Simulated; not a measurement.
Method: DFT PBE, scalar-relativistic, plane waves, PAW. Settings: cutoff 420 eV, Γ-centred meshes spaced at most about 0.3 Å⁻¹, and about 0.25 Å⁻¹ or finer for metals (2π included), Gaussian smearing. No spin polarisation.

Temperature and zero-point effects are left out.

Two relaxed structures of Ta₄O:

A.

```xyz
5
Lattice="4.3941 0.0000 0.0000 0.0000 4.3941 0.0000 0.0000 0.0000 4.3941" Properties=species:S:1:pos:R:3 pbc="T T T"
Ta    1.1589    3.2351    1.1589
Ta    3.2351    1.1589    1.1589
Ta    3.2351    3.2351    3.2351
Ta    1.1589    1.1589    3.2351
O     0.0000    0.0000    0.0000
```

B.

```xyz
5
Lattice="3.2547 0.0000 0.0000 0.0000 3.2547 0.0000 0.0000 0.0000 7.3954" Properties=species:S:1:pos:R:3 pbc="T T T"
Ta    0.0000    0.0000    3.6977
Ta    1.6274    1.6274    5.7899
Ta    1.6274    1.6274    1.6054
Ta    0.0000    0.0000    0.0000
O     1.6274    1.6274    3.6977
```

Task: Which is lower in energy, and by how much?

Result: B is lower, by 78 meV/atom. A has space group P-43m (No. 215), 17.0 Å³/atom and no gap on its mesh; B has space group P4/mmm (No. 123), 15.7 Å³/atom and no gap. Counting Ta atoms around O (those within 1.25 times the shortest such distance or 1.15 times the sum of covalent radii; a plus sign parts nearer from farther groups), A has O 4 and B has O 2+4. The denser one is the lower, and pressure would at first widen the difference. In A, around Ta lie 1 O at 2.01 Å and 12 Ta at 2.94–3.28 Å; around O lie 4 Ta at 2.01 Å. In B, around Ta on a site of symmetry 4/mmm lie 4 O at 2.30 Å, 12 Ta at 3.11–3.25 Å and 2 Ta at 3.70 Å; Ta on a site of symmetry 4mm has 1 O at 2.09 Å, 4 Ta at 2.81 Å and 9 Ta at 3.11–3.25 Å; O is surrounded by 2 Ta at 2.09 Å and 4 Ta at 2.30 Å; 1 more site not described. Origin: A, invented; B, reached from a Materials Project cell. Shaken at random and relaxed again, B came back. The lowest form computed isn't among them: it has space group C2/m (No. 12), 15.7 Å³/atom and lies 124 meV/atom below the best shown.

These runs have no spin–orbit coupling, which can matter for Ta. Cells without such a test can be saddle points. Some structure types and database cells were kept out of the candidates from the start, so a known form may be missing.
